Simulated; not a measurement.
# How far is this TiTe2 from the hull?

Computed with DFT PBE+D3(BJ), scalar-relativistic, plane waves, PAW. Settings: cutoff 420 eV, Γ-centred meshes spaced at most about 0.3 Å⁻¹, and about 0.25 Å⁻¹ or finer for metals (2π included), Gaussian smearing. No spin polarisation.

The zero of energy is the elements' standard structures at the same level; no fitted shifts are applied.

All energies are static (0 K, no zero-point motion). Spin–orbit coupling, which can matter for Te, is left out.

The competitors are the elements and 5 reference phases of this chemical system (from databases or known types: Ti3Te4, Ti5Te4, Ti5Te8, TiTe, TiTe2), relaxed at the same level; other known phases may be missing.

The candidate was reached from: sheets of the DyS2 type as a bilayer. The sheet is periodic along a and b; c holds vacuum.

```cif
data_structure
_symmetry_space_group_name_H-M 'P 1'
_symmetry_Int_Tables_number 1
_cell_length_a 3.6851
_cell_length_b 3.6851
_cell_length_c 43.6411
_cell_angle_alpha 90.000
_cell_angle_beta 90.000
_cell_angle_gamma 120.000
_cell_volume 513.23
loop_
_atom_site_label
_atom_site_type_symbol
_atom_site_fract_x
_atom_site_fract_y
_atom_site_fract_z
_atom_site_occupancy
Ti1 Ti 0.00000 0.00000 0.20118 1
Ti2 Ti 0.00000 0.00000 0.34876 1
Te1 Te 0.66667 0.33333 0.24091 1
Te2 Te 0.33333 0.66667 0.16070 1
Te3 Te 0.33333 0.66667 0.30903 1
Te4 Te 0.66667 0.33333 0.38924 1
```

Problem. Where does it stand against these competitors?

Solution. Not the lowest form: another structure of the same formula lies lower. Its formation energy is -0.620 eV/atom. The lowest competing phase at this composition is this:

```tsv
phase	space group	source	share of atoms	ΔE_f (eV/atom)
TiTe2	P-3m1 (No. 164)	Materials Project	1.0000	-0.702
```

The candidate lies 82 meV/atom above this phase. The rivals are bulk phases, so the margin includes the cost of making a free sheet. Checks: no imaginary mode at Γ (other wave vectors untested).
